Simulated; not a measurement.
An input:

```yaml
crystal:
  lattice:
    - [-2.4147147952, 2.4147147952, 2.4147147952]
    - [2.4147147952, -2.4147147952, 2.4147147952]
    - [2.4147147952, 2.4147147952, -2.4147147952]
  atoms:
    - { symbol: Sr, position: [0.0, 0.0, 0.0] }
hamiltonian:
  xc: blyp
  pseudopotentials:
    kind: paw
    paw:
      Sr: "pseudopotentials/Sr.paw"
basis:
  ecutwfc: 420
  fft_grid_basis: typed
kpoints:
  mp_grid: { grid: [9, 9, 9], shift: [0, 0, 0] }
magnetization:
  spin_polarized: false
scf:
  occupations: { method: fermi_dirac, width: 0.1 }
relax:
  max_steps: 60
  f_tol: 0.01
  cell: {}
output:
  write_density: true
  write_potential: true
  elf: true
  volumetric_format: npy
```

Terminal output

```
Engine: dft, x86_64-unknown-linux-gnu
Pseudopotentials: kind: paw
Pseudopotential: Sr, paw, valence charge 10, recommended cutoff 420 eV (normal) 
Functional definition: BLYP
  parameter beta = 0.0042
  parameter a = 0.04918
  parameter b = 0.132
  parameter c = 0.2533
  parameter d = 0.349
  exchange = b88_x(beta = beta)
  correlation = lyp_c(a = a, b = b, c = c, d = d)
Crystal: 1 atoms, lattice volume = 56.319 Å³
Basis set: ecut = 420 eV, 1061 PW (Γ), exchange–correlation on 60×60×60 points (8 copies of the dense FFT grid, shifted against one another)
Bands: 9, of which v1, the nominal top of the filled ones, is band 5 counted from 1 (4 counted from 0)
Symmetry: 48 space group operations
Space group: Im-3m (ITA 229), of the structure as read, at distance tolerance 3.8e-5 Å
k-points: 35 of 729
Non-local potential: Sr, projectors of the file, l = 0: 3, l = 1: 2, l = 2: 2
PAW form: soft (Blöchl's): semilocal exchange-correlation on the pseudo side does not see the compensation charge
PAW frozen core: Sr, regenerated for the run's functional, and the local potential with it (the file was generated under x = pbe(κ = 0.804, μ = 0.2195149727645171), c = pbe(β = 0.06672455060314922))
PAW one-centre angular grid: Sr, 110 points (default); XC on 64 Gauss nodes
Initial density: superposition of atomic densities (neutral atoms: chi_scale 0, normalization atom), corrected by the library's trained network
Initial wavefunctions: pseudopotential atomic-orbital guess
Functional: x = b88, c = lyp
SCF iter   1: F=—  HF=-3556.614997 eV  |F-HF|=—  |Δ(HF+E_count)|=         —  Δρ=2.57e-3  dr2=2.24e-3  ethr=1.77e-3  ⟨swp⟩=6.5  Hψ=2758  notcnv=0
SCF iter   2: F=—  HF=-3556.616316 eV  |F-HF|=—  |Δ(HF+E_count)|=   1.32e-3  Δρ=1.43e-3  dr2=1.07e-3  ethr=2.24e-5  ⟨swp⟩=2.4  Hψ=728  notcnv=0
SCF iter   3: F=—  HF=-3556.617389 eV  |F-HF|=—  |Δ(HF+E_count)|=   1.07e-3  Δρ=3.04e-4  dr2=7.51e-5  ethr=1.07e-5  ⟨swp⟩=3.0  Hψ=508  notcnv=0
SCF iter   4: F=—  HF=-3556.617482 eV  |F-HF|=—  |Δ(HF+E_count)|=   9.30e-5  Δρ=7.18e-5  dr2=2.62e-6  ethr=7.51e-7  ⟨swp⟩=3.0  Hψ=493  notcnv=0
SCF iter   5: F=—  HF=-3556.617484 eV  |F-HF|=—  |Δ(HF+E_count)|=   2.30e-6  Δρ=2.76e-5  dr2=3.59e-7  ethr=2.62e-8  ⟨swp⟩=2.9  Hψ=499  notcnv=0
...
Initial wavefunctions: pseudopotential atomic-orbital guess (no wavefunctions were taken with the density)
iter 1 solved again at ethr=6.67e-8 eV; its pass at ethr=3.10e-3 eV (dr2=6.67e-6 eV) is discarded
SCF iter   1: F=—  HF=-3556.617814 eV  |F-HF|=—  |Δ(HF+E_count)|=         —  Δρ=5.05e-6  dr2=6.38e-9  ethr=6.67e-8  ⟨swp⟩=4.7  Hψ=3994  notcnv=0
SCF iter   2: F=—  HF=-3556.617813 eV  |F-HF|=—  |Δ(HF+E_count)|=   1.38e-6  Δρ=2.73e-6  dr2=3.33e-9  ethr=6.38e-11  ⟨swp⟩=2.5  Hψ=539  notcnv=0
SCF iter   3: F=—  HF=-3556.617813 eV  |F-HF|=—  |Δ(HF+E_count)|=   9.02e-9  Δρ=7.34e-7  dr2=4.91e-10  ethr=3.33e-11  ⟨swp⟩=2.0  Hψ=382  notcnv=0
SCF iter   4: F=—  HF=-3556.617813 eV  |F-HF|=—  |Δ(HF+E_count)|=  9.66e-10  Δρ=2.52e-7  dr2=1.41e-11  ethr=4.91e-12  ⟨swp⟩=2.9  Hψ=473  notcnv=0
SCF iter   5: F=-3556.617813 eV  HF=-3556.617813 eV  |F-HF|=4.55e-12  |Δ(HF+E_count)|=  5.23e-11  Δρ=3.30e-8  dr2=5.39e-13  ethr=1.00e-12  ⟨swp⟩=8.5  Hψ=1815  notcnv=0
SCF 4 converged in 5 iterations: F = -3556.617813 eV  dr2 = 5.39e-13
relax step   4: F+E_penalty+E_count = -3556.61781256 eV  Δ(F+E_penalty+E_count) = +5.800e-6 eV  max|allowed force component| = 0.000e0 eV/Å  Δτ_max = 0.0000 Å  P = +0.001 GPa  Ω = 55.558 Å³  stress off target by 6.90e-4 GPa  SCF on the basis re-selected at this cell (its energy is not comparable with the rows above)  (5 SCF iters)
basis re-selected at this cell: Δ(F+E_penalty+E_count) = +5.800e-6 eV, ΔP = -0.000 GPa vs the last step (what re-selecting the basis moved, of the pressure what is left beyond the Pulay correction that the steps carried, after the strain that the cell walked since its last selection, with what the two solves' SCF thresholds leave and, on support functions, any second-order correction that the steps lacked; it is no measure of the basis error at this ecutwfc). This SCF's stress stands 6.90e-4 GPa from its target on what of the cell is left free (relax.cell.stress_tol is 5.00e-2 GPa) and its largest allowed force component is 0.00e0 eV/Å (relax.f_tol is 1.00e-2 eV/Å): within both
SCF converged after 5 iterations
Free energy (F): -3556.617813 eV
Harris-Foulkes:  -3556.617813 eV  (|F-HF|=4.55e-12)
Internal energy: -3556.573180 eV  (E = F + TS)
E sigma→0 (E₀):  -3556.595496 eV
Entropy (-TS):   -0.044632 eV (-44.632 meV/atom)
Fermi energy:    5.452246 eV
--- Per-component energies (eV) ---
  E_band       = -133.728333
  E_kinetic    = 241.435684
  E_local      = -775.371393  (includes V_loc(G=0)·N_el)
  E_nonlocal   = 204.027075
  E_hartree    = 196.730501
  E_xc         = -169.160155
  E_vxc        = -155.919603  (∫ρ·V_xc dr)
  E_paw        = -2709.298877  (= ΣΔE_a)
  E_vpaw       = -41.361104  (= ΣTr[D̂ρ^β])
  E_aug_tail   = -0.000001  (compensation charges beyond the density's cutoff)
  E_ewald      = -545.010876
  E_core_change = 0.074863  (= ΣΔE_core)
  E_smearing   = -0.044632  (= −TS)
  E_closure    = 0.000000  (closes the sum)
  Σ components = -3556.617813   (vs F -3556.617813, Δ=0.00e0)
--- Forces (eV/Å), atoms counted from 1 ---
  atom   1  Sr     0.00000000     0.00000000    -0.00000000
  max |Σ_I F_I| component: 1.97e-31 eV/Å
--- Stress (GPa, compression-positive) ---
        0.000690      -0.000000      -0.000000
       -0.000000       0.000690       0.000000
        0.000000       0.000000       0.000690
  P = ⅓ Tr σ = 0.0007 GPa (0.007 kbar)
--- Band table (eV; the first three rows and the last of 35) ---
  k-point 0: bands = ["-31.3102", "-13.1915", "-13.1915", "-13.1915", "1.8551", "7.6639", "7.6639", "7.6639", "8.9341"]
  k-point 1: bands = ["-31.3085", "-13.2145", "-13.1991", "-13.1915", "2.0633", "7.4968", "7.5341", "7.8615", "8.7242"]
  k-point 2: bands = ["-31.3042", "-13.2718", "-13.2182", "-13.1915", "2.6514", "7.0012", "7.1350", "8.4387", "8.6673"]
  k-point 34: bands = ["-31.2852", "-13.3281", "-13.3243", "-13.3243", "5.2934", "5.3643", "8.7362", "8.7410", "8.7410"]
--- Relaxed structure (3 steps of the walk, 3 accepted, 1 SCFs on fresh bases) ---
  F+E_penalty+E_count = -3556.61781256 eV   max|allowed force component| = 0.000e0 eV/Å   (the final SCF, on the basis selected at the relaxed cell)
  cell:  # Å, volume = 55.5584 Å³
    - [-2.4037901701606588, 2.4037901701606588, 2.4037901701606588]
    - [2.4037901701606588, -2.4037901701606588, 2.4037901701606588]
    - [2.4037901701606588, 2.4037901701606588, -2.4037901701606588]
  atoms:
    - { symbol: Sr, position: [0.0, 0.0, 0.0] }
```

Cost: the BLYP relaxation behind this needed 1.6 s of wall time on 2 threads (processor not recorded). The program was a development build.
